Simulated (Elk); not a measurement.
## Structural energies of virtual metals along a row

Elk 11.2.3 (with local patches), all-electron APW+lo under PBE, scalar-relativistic bands without spin–orbit coupling, R·Kmax = 7.5, k spacing 0.17 Å⁻¹, smearing 0.05 to 0.08 eV. Each row is a metal of one kind of atom with the nuclear charge Z (fractional values are virtual atoms), in bcc, fcc and hcp (c/a = 1.62) at the volume given, which was set and not relaxed, so trends mix Z with V. N(EF) comes from the interpolated density of states. Spin is left out. Energies are extrapolated to zero smearing and carry up to 10 meV/atom of mesh noise.

| Z | V (Å³/atom) | fcc − bcc (meV/atom) | hcp − bcc (meV/atom) | N(EF) bcc (states/eV) | sphere radius (bohr) |
| --- | --- | --- | --- | --- | --- |
| 38.59 | 44.10 | -10 | -30 | 2.15 | 2.60 |
| 40.00 | 23.40 | -51 | ? | 1.93 | 2.60 |
| 43.32 | 12.61 | ? | -527 | 1.31 | 2.28 |
| 43.58 | 14.12 | -432 | -555 | 1.71 | 2.37 |
| 45.00 | 14.05 | -371 | -331 | 2.16 | 2.36 |
| 45.72 | 15.00 | ? | -44 | 1.48 | 2.42 |
| 46.77 | 17.26 | -42 | -23 | 0.26 | 2.53 |

Task: Give the missing entry: row "43.32", column "fcc − bcc (meV/atom)".

Result: -391.

Task: What belongs in the row "45.72", column "fcc − bcc (meV/atom)"?

Result: -84.

Task: Fill in "hcp − bcc (meV/atom)" for the row "40.00".

Result: -90.

Run times: 21 timed runs behind this needed 15 to 76 s of wall time each (median 22 s), on one thread of various AMD EPYC, Arm Neoverse and Intel Xeon processors. Launch command: `OMP_NUM_THREADS=1 elk`. The hosts were shared with other jobs.
